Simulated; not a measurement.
MgZnO2, ordered on the rocksalt lattice (P4/mmm) with 4 atoms a cell, relaxed with r2SCAN. The symmetry is P4/mmm (No. 123, tetragonal); a = 2.999 Å, c = 4.234 Å in the conventional setting, 9.52 Å³ an atom. Mg has 6 O at 2.12 Å; O has 2 Mg at 2.12 Å and 4 Zn at 2.12 Å; Zn has 6 O at 2.12 Å; O has 2 Zn at 2.12 Å and 4 Mg at 2.12 Å.

The axes x, y and z are those of this cell:
```xyz
4
Lattice="2.9993 0.0000 0.0000 0.0000 2.9993 0.0000 0.0000 0.0000 4.2340" Properties=species:S:1:pos:R:3 pbc="T T T"
Mg    0.0000    0.0000    0.0000
O     0.0000    0.0000    2.1170
Zn    1.4997    1.4997    2.1170
O     1.4997    1.4997    0.0000
```

Unstrained: The PBE gap is indirect, 1.663 eV (R to Γ), below the direct gap of 2.964 eV at Γ. r2SCAN gives an indirect gap of 2.335 eV, from R to Γ; the least direct gap is 3.699 eV at Γ. With HSE06 the valence top lies at R and the conduction bottom at Γ, 3.497 eV higher; the smallest vertical gap, at Γ, is 4.696 eV. Meshes: PBE 8×8×6, r2SCAN 8×8×6, HSE06 6×6×4. Strains are changes of length per length, and xy shears are angles. After each strain the atoms were relaxed again with r2SCAN within the symmetry that the strain leaves, so tilts or polar shifts that break it weren't tested; points keep the names that they have in the unstrained zone. These are computed values for a spin-unpolarised cell that may be hypothetical; none is a measurement.

**Question.** Estimate what xy shear, engineering strain (angle) +1.37 % does to the gap.

**Answer.** PBE: the gap goes from 1.663 to 1.652 eV (-0.011 eV). r2SCAN: the gap goes from 2.335 to 2.324 eV (-0.011 eV). HSE06: the gap goes from 3.497 to 3.487 eV (-0.010 eV). The r2SCAN energy rises by 0.4 meV an atom.

**Question.** Apply biaxial +0.39 % in x and y, z held. How far does the gap move, against the unstrained cell?

**Answer.** PBE: the gap goes from 1.663 to 1.611 eV (-0.052 eV). r2SCAN: the gap goes from 2.335 to 2.281 eV (-0.054 eV). HSE06: the gap goes from 3.497 to 3.435 eV (-0.062 eV). The r2SCAN energy rises by 0.4 meV an atom.

The meshes of the hybrids are coarse, so their gaps aren't converged to the digits shown.

Wall time of the runs with 4 atoms in the input: PBE single point (2 runs), 1.4 to 1.6 s each on 4 threads; PBE band structure, 3.3 s on 2 threads; r2SCAN single point (3 runs), 2.5 to 6 s each on 2 to 4 threads; PBE relaxation, 17 s on 2 threads; r2SCAN relaxation, 19 s on 2 threads; HSE06 single point (3 runs), 25 to 52 s each on 2 to 4 threads. They ran on Arm Neoverse V1 (where recorded). Launch command of the longest: `dft run input.yaml --threads 2 --pin off --max-ram 2211MiB --backend cpu --events-out ev --progress --plain --runs-dir out`. Each time covers all that its run computed. Some hosts were shared with other jobs. The program was a development build.
